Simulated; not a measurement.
Reaction (ligand exchange at a Cu–O bond): `CC(C)(C)[O][Cu]` + `C[Si](C)(C)O` → `C[Si](C)(C)[O][Cu]` + `CC(C)(C)O`

Computed with an electronic-structure code on PBE0-D4/def2-TZVP structures; ΔE is electronic, products minus reactants. CBS: MP2 limit from def2 TZ/QZ plus the TZ coupled-cluster correction, frozen cores. DFT in def2-TZVPP. Scalar relativity is left out up to krypton. Each species was taken in one conformer, which may not be the lowest.

```csv
level,ΔE (kJ/mol)
BLYP-D4,-8.7
B2PLYP,-21.3
PBE-QIDH,-24.9
r2SCANh,-16.1
r2SCAN0,-20.3
CCSD(T)/def2-SVP,-28.3
MP2/def2-QZVPP,-27.3
SCS-MP2/def2-QZVPP,-29.9
```

Q: What does CCSD(T)/CBS give? (An estimate is asked.)

A: Computed: -23.9 kJ/mol. The listed levels differ from it by 15.2, 2.6, -1.0, 7.8, 3.6, -4.4, -3.4, -6.0 kJ/mol.

Largest T1 diagnostic among the species: 0.029, so the coupled-cluster value is less sure than usual.

In def2-TZVPP, CCSD(T) changes the Hartree–Fock value by +11.0 kJ/mol (the triples alone add +2.7 kJ/mol) and MP2 by +8.2 kJ/mol. From r2SCAN to r2SCAN0 (25 % exact exchange), in def2-TZVPP and without D4, ΔE moves by −7.5 kJ/mol.

CCSD(T)/CBS has its own doubt, a few kJ/mol, so smaller differences from it don't rank the levels.

Wall-clock times of runs on species here: CCSD(T)/def2-TZVPP single point (2 runs), 6.5 s to 17 min each. They ran on 2 to 4 threads of Arm Neoverse V1 (where recorded), plus one NVIDIA H100 GPU for one of the runs. Some shared hosts and GPUs; development build.
